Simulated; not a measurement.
Theory: DFT PBE, scalar-relativistic, plane waves, PAW. Cutoff 420 eV, Γ-centred meshes of about 0.25 Å⁻¹ or finer for metals and 0.3 Å⁻¹ for insulators (2π included), Gaussian smearing. No spin polarisation.

Structures of La3Hf2O3, relaxed with PBE:

A. Space group R3m (No. 160), trigonal, a = 7.420 Å, c = 11.301 Å. La has 3 O at 2.41–2.53 Å, 1 Hf at 2.99 Å, 1 Hf at 3.40 Å, 2 La at 3.52 Å, 2 Hf at 3.85 Å, 2 La at 3.90 Å and 2 Hf at 4.12 Å; around Hf on its first site lie 1 Hf at 2.84 Å, 3 La at 2.99 Å, 9 O at 3.76–3.77 Å and 6 La at 4.12 Å; Hf on its second site is surrounded by 3 O at 2.09 Å, 1 Hf at 2.84 Å, 3 La at 3.40 Å and 6 La at 3.85 Å; O has 1 Hf at 2.09 Å and 3 La at 2.41–2.53 Å.

B. Space group R-3m (No. 166), trigonal, a = 6.840 Å, c = 12.396 Å. La is surrounded by 4 O at 2.86 Å, 2 Hf at 3.36 Å, 4 La at 3.42 Å and 4 Hf at 3.70 Å; Hf is surrounded by 3 O at 2.08 Å, 1 Hf at 2.84 Å, 3 La at 3.36 Å and 6 La at 3.70 Å; O is surrounded by 2 Hf at 2.08 Å and 4 La at 2.86 Å.

C. Space group R-3m (No. 166), trigonal, a = 6.035 Å, c = 20.441 Å. La on a site of symmetry -3m is surrounded by 6 La at 3.60 Å and 6 O at 3.83 Å; around La on a site of symmetry 3m lie 1 Hf at 3.41 Å, 3 La at 3.60 Å, 3 Hf at 3.85 Å, 3 La at 3.91 Å and 6 O at 3.93 Å; Hf is surrounded by 3 O at 1.96 Å, 1 La at 3.41 Å and 3 La at 3.85 Å; O is surrounded by 2 Hf at 1.96 Å, 4 O at 3.02 Å and 6 La at 3.83–3.93 Å.

With PBE the energies per atom relative to A are: B −256 meV, C +31 meV.

Question: What do the differences become with r2SCAN (500 eV) at these PBE geometries?

Answer: The order stays B < A < C.

```
cell  group  coarse PBE screen (meV/atom, to 10)  PBE, fine mesh (meV/atom)  r2SCAN at the PBE cell (meV/atom)  r2SCAN pressure (GPa)  gap PBE (eV)  gap r2SCAN (eV)
   A    R3m                                    0                          0                                  0                   -0.9          0.00             0.00
   B   R-3m                                 -240                       -256                               -300                   -1.6          0.00             0.00
   C   R-3m                                   40                         31                                 27                   -1.2          0.00             0.00
```

Energies count from A, gaps are read on the mesh, and pressure is positive in compression.

Spin–orbit coupling, which can matter for Hf, is left out. In R3m, R-3m at 20.9 Å³/atom, R-3m at 26.9 Å³/atom an odd number of electrons in the primitive cell allows no gap without spin; a larger cell or a magnetic state could open one. A magnetic state wasn't ruled out in cells without spin, among them R3m, R-3m at 20.9 Å³/atom, R-3m at 26.9 Å³/atom. Cells relaxed within their symmetry can be saddle points.

Wall time of the runs, where recorded: r2SCAN single point (3 runs, 8 atoms), 55 s to 2 min each on one thread; PBE cell relaxation (3 runs, 8 atoms), 3 to 7.3 min each on one thread; PBE phonon run, 6.6 min on 3 threads. They ran on Arm Neoverse V2. Launch command of the longest: `dft run input.yaml --threads 1 --pin off --max-ram 2560MiB --backend cpu --events-out ev --progress --plain --runs-dir out`. Each time covers all that its run computed. The hosts were shared with other jobs. The program was a development build.
